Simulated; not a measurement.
## Run, Ti2CrS4

input.yaml

```yaml
crystal:
  lattice:
    - [0.0, 5.28818126, 0.0]
    - [5.28818126, 0.0, 0.0]
    - [2.64409063, 2.64409063, -4.77700322]
  atoms:
    - { symbol: Ti, position: [0.5, 0.5, 0.0] }
    - { symbol: Ti, position: [0.75, 0.25, 0.5] }
    - { symbol: Cr, position: [0.0, 0.0, 0.0] }
    - { symbol: S, position: [0.4, 0.41, 0.72] }
    - { symbol: S, position: [0.59, 0.12, 0.28] }
    - { symbol: S, position: [0.88, 0.87, 0.72] }
    - { symbol: S, position: [0.13, 0.6, 0.28] }
  symmetry: { tolerance: 0.0003 }
kpoints:
  mp_grid: { grid: [7, 7, 7], shift: [0, 0, 0] }
  band_path:
    path:
      - [0.0, 0.0, 0.0]
      - [0.5, -0.5, 0.0]
      - [0.5, -0.5, 0.25]
      - [0.0, -0.5, 0.0]
      - [0.0, 0.0, 0.0]
      - [0.0, 0.0, 0.5]
      - [0.0, -0.34681663, 0.32659168]
    npoints: 8
magnetization:
  spin_polarized: false
scf:
  occupations: { method: fermi_dirac }
  lower_state_search: "off"
  max_iter: 200
hamiltonian:
  pseudopotentials: { kind: paw }
  xc: r2scan
basis:
  ecutwfc: 500
  fft_grid_basis: typed
output:
  forces: true
  stress: true
  eigenvalues: true
  bader: true
  populations: true
  elf: true
  write_potential: true
  volumetric_format: npy
  dos:
    e_range: [-12, 8]
    de: 0.05
    projected: { site_lists: { Cr: [Cr], S: [S], Ti: [Ti] } }
checkpoint:
  read: saved_state
```

The run starts from an earlier solution of this cell. 

Output (shortened):

```
Pseudopotentials: kind: paw
Pseudopotential: Ti, paw, valence charge 12, recommended cutoff 500 eV (meta_gga), Ti.paw
Pseudopotential: Cr, paw, valence charge 14, recommended cutoff 500 eV (meta_gga), Cr.paw
Pseudopotential: S, paw, valence charge 6, recommended cutoff 500 eV (meta_gga), S.paw
Functional definition: r2SCAN
  exchange = r2scan_x(k0 = k0, k1 = k1, a1 = a1)
  correlation = r2scan_c
Crystal: 7 atoms, lattice volume = 133.588 Å³
Basis set: ecut = 500 eV, 3385 PW (Γ), exchange–correlation on 160×160×180 points (64 copies of the dense FFT grid, shifted against one another)
Bands: 38, of which v1, the nominal top of the filled ones, is band 31 counted from 1 (30 counted from 0)
Symmetry: 4 space group operations
Space group: I-4 (ITA 82), of the structure as read, at distance tolerance 1.5e-3 Å
k-points: 52 of 343 (time reversal used)
Initial density: read from a saved state, or passed on in memory by an earlier SCF of this step, an earlier step, the calling program or the single point that the run made first
Functional: x = r2scan, c = r2scan; τ floored in thin density (d = 2e-4 eV/Å³)
SCF iter   1: F=-12019.4400 eV  Δρ=2.72e-3  dr2=4.24e-3  dr2_τ=9.76e-3
SCF iter   2: F=-12019.3932 eV  Δρ=5.37e-3  dr2=5.68e-2  dr2_τ=1.97e-3  recentre
SCF iter   3: F=-12019.4438 eV  Δρ=2.08e-3  dr2=1.89e-3  dr2_τ=1.86e-3
SCF iter   4: F=-12019.4452 eV  Δρ=1.43e-3  dr2=2.66e-4  dr2_τ=1.02e-3
SCF iter   5: F=-12019.4455 eV  Δρ=6.16e-4  dr2=5.10e-5  dr2_τ=1.78e-4
SCF iter   6: F=-12019.4455 eV  Δρ=6.02e-5  dr2=4.67e-6  dr2_τ=4.89e-7
SCF iter   7: F=-12019.4455 eV  Δρ=4.32e-5  dr2=2.17e-6  dr2_τ=4.36e-7
SCF iter   8: F=-12019.4455 eV  Δρ=1.94e-5  dr2=3.78e-7  dr2_τ=5.64e-8
SCF iter   9: F=-12019.4455 eV  Δρ=1.12e-5  dr2=9.43e-8  dr2_τ=1.64e-8
Free energy (F): -12019.4455 eV
Harris-Foulkes:  -12019.4455 eV  (|F-HF|=3.12e-8)
Internal energy: -12019.1390 eV  (E = F + TS)
E sigma→0 (E₀):  -12019.2923 eV
Entropy (-TS):   -0.3065 eV (-43.783 meV/atom)
Fermi energy:    8.9734 eV
--- Stress (GPa, compression-positive) ---
        9.3110       0.0000       0.0000
        0.0000       9.3110       0.0000
        0.0000       0.0000       9.5023
  P = ⅓ Tr σ = 9.3748 GPa (93.748 kbar)
--- Löwdin populations: 7 sites ---
  site symbol       q [e]
     0     Ti     11.3345
     1     Ti     11.3864
     2     Cr     13.5526
     3      S      6.3146
     4      S      6.3146
     5      S      6.3146
     6      S      6.3146
  spilling = 0.0075 (of n_electrons = 62.0000)
```

Absolute energies hang on the potentials; compare differences alone.

Origin: a known structure type with other elements, at an estimated volume, so it need not be a known compound. Caveats: no spin polarisation, so a magnetic state may lie lower; atoms or cell far from equilibrium.

Run time: the run behind this (7 atoms in its input) needed 3.6 min of wall time on one thread (processor not recorded). The program was a development build.
